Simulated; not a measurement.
TiGe₄W: from a guess to a relaxed structure

The calculation used an electronic-structure code, DFT PBE, scalar-relativistic, plane waves, PAW. Cutoff 420 eV, Gaussian smearing, Γ-centred meshes. Cell and atoms relax first on a coarse mesh, the cell is then made exact in the group found at 0.06 to 0.08 Å, and last on a converged mesh; the steps can't lower the symmetry of their start. No spin polarisation.

The guess for TiGe₄W was proposed by analogy with related compounds (F222, No. 22). Its size is a guess.

```xyz
6
Lattice="0.0000 4.4150 4.5500 2.5850 0.0000 4.5500 2.5850 4.4150 0.0000" Properties=species:S:1:pos:R:3 pbc="T T T"
Ti    0.0000    0.0000    0.0000
Ge    2.5850    5.8631    4.5500
Ge    1.2925    0.7594    2.2750
Ge    2.5850    2.9669    4.5500
Ge    1.2925    3.6556    2.2750
W     3.8775    6.6225    6.8250
```

Energies over the elements count from the elements' standard structures at the same level, with no fitted energy shifts.

Question: Where does the relaxation end?

Answer: The symmetry stays F222 (No. 22). The volume per atom shrinks by 8.6 %, from 17.3 to 15.8 Å³. The shortest distance goes from 2.71 Å (Ge–Ge) to 2.60 Å (Ge–Ge). Conventional cell: a = 4.939 Å, b = 8.731 Å, c = 8.802 Å. Around Ti lie 4 Ge at 2.63 Å, 4 Ge at 2.82 Å, 2 Ge at 2.99 Å and 4 W at 3.34 Å; around Ge on its first site lie 3 Ge at 2.60–2.74 Å, 2 W at 2.65 Å, 3 Ti at 2.82–2.99 Å, 2 Ge at 2.95 Å and 4 Ge at 3.30–3.37 Å; around Ge on its second site lie 2 Ge at 2.60 Å, 2 Ti at 2.63 Å, 3 Ge at 2.85–2.90 Å, 3 W at 2.85–2.94 Å and 4 Ge at 3.30–3.37 Å; W is surrounded by 4 Ge at 2.65 Å, 6 Ge at 2.85–2.94 Å and 4 Ti at 3.34 Å.

Space group F222 (No. 22). a = 4.939 Å, b = 8.731 Å, c = 8.802 Å, α = 90.00°, β = 90.00°, γ = 90.00°
```json
{"atom": "Ti", "site": "4a", "symmetry": "222", "x": "0.0000", "y": "0.0000", "z": "0.0000"}
{"atom": "Ge", "site": "8f", "symmetry": ".2.", "x": "0.0000", "y": "0.6571", "z": "0.0000"}
{"atom": "Ge", "site": "8i", "symmetry": ".2.", "x": "0.2500", "y": "0.5869", "z": "0.7500"}
{"atom": "W", "site": "4d", "symmetry": "222", "x": "0.7500", "y": "0.7500", "z": "0.7500"}
```

Question: How does it come out in energy, and is it a metal?

Answer: The energy over the elements is −0.13 eV/atom and the gap on the 8×8×8 mesh of the 6-atom cell is 0 eV (a metal).

It lies below the elements, which doesn't yet make it stable against other compounds or structures.

The last run used Gaussian smearing of 0.10 eV. These runs have no spin–orbit coupling, which can matter for W. A later test with randomly moved atoms came back to the same energy, though modes that don't fit the test's cell weren't probed.

Wall time of the runs with 6 atoms in the input, where recorded: PBE single point, 17 s; PBE cell relaxation (2 runs), 30 s to 2.1 min each. They ran on one thread of Intel Xeon 6975P-C (Granite Rapids). Launch command: `dft run input.yaml --threads 1 --pin off --max-ram 2560MiB --backend cpu --events-out ev --progress --plain --runs-dir out`. Each time covers all that its run computed. The hosts were shared with other jobs. The program was a development build.
